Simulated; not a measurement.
Notes on RbGeBr₃

```yaml
crystal:
  lattice:
    - [8.31214, 0.00000, 0.00000]
    - [0.00000, 7.22265, 0.00000]
    - [-1.69796, 0.00000, 5.79158]
  atoms:
    - { symbol: Ge, position: [0.12050, 0.25000, 0.07380] }
    - { symbol: Ge, position: [0.87950, 0.75000, 0.92620] }
    - { symbol: Br, position: [0.12560, 0.25000, 0.67610] }
    - { symbol: Br, position: [0.87440, 0.75000, 0.32390] }
    - { symbol: Br, position: [0.32330, 0.00620, 0.18780] }
    - { symbol: Br, position: [0.67670, 0.50620, 0.81220] }
    - { symbol: Br, position: [0.67670, 0.99380, 0.81220] }
    - { symbol: Br, position: [0.32330, 0.49380, 0.18780] }
    - { symbol: Rb, position: [0.70570, 0.25000, 0.32570] }
    - { symbol: Rb, position: [0.29430, 0.75000, 0.67430] }
```

Level: r2SCAN, no spin polarisation; 500 eV; 4×4×5 Γ-centred mesh; methfessel-paxton occupations (width 0.1576 eV); the program, fixed geometry.

(1) Is it stable against the elements?

(2) Is the cell too large or too small?

(3) What is the band gap?

(4) Describe some of the short contacts.

Origin: a known structure type with other elements, at an estimated volume, so it need not be a known compound. Caveats: wide smearing; the mesh misses a band edge that the path finds.

## Answers

(1) -1.18 eV an atom against the elements' usual phases (free molecules for gases, crystals otherwise, with no correction for O₂ or N₂), so it is bound against them; other compounds may still compete. Relaxing would lower it.

(2) The pressure is 2.0 GPa (compression positive), so with the atoms held at these fractions the cell would first expand; the forces are large, so a full relaxation may end otherwise. The principal stresses 1.2, 2.4, 2.5 GPa differ, so its shape would change too.

(3) The gap is 3.60 eV, indirect (the least direct gap found is 3.73 eV).

(4) Ge–Br at 2.40 Å: least valence density 0.53 e/Å³ and ELF 0.45 there. Rb–Br at 3.52 Å: least valence density 0.06 e/Å³ and ELF 0.03 there, a closed-shell (ionic or weak) contact. Rb–Ge at 4.14 Å: least valence density 0.02 e/Å³ and ELF 0.02 there, so no covalent bond. These are pseudo-fields; inside the PAW spheres they differ from the all-electron ones.

Timing: the run behind this (10 atoms in its input) took 2.4 min on one thread (processor not recorded). The program was a development build.
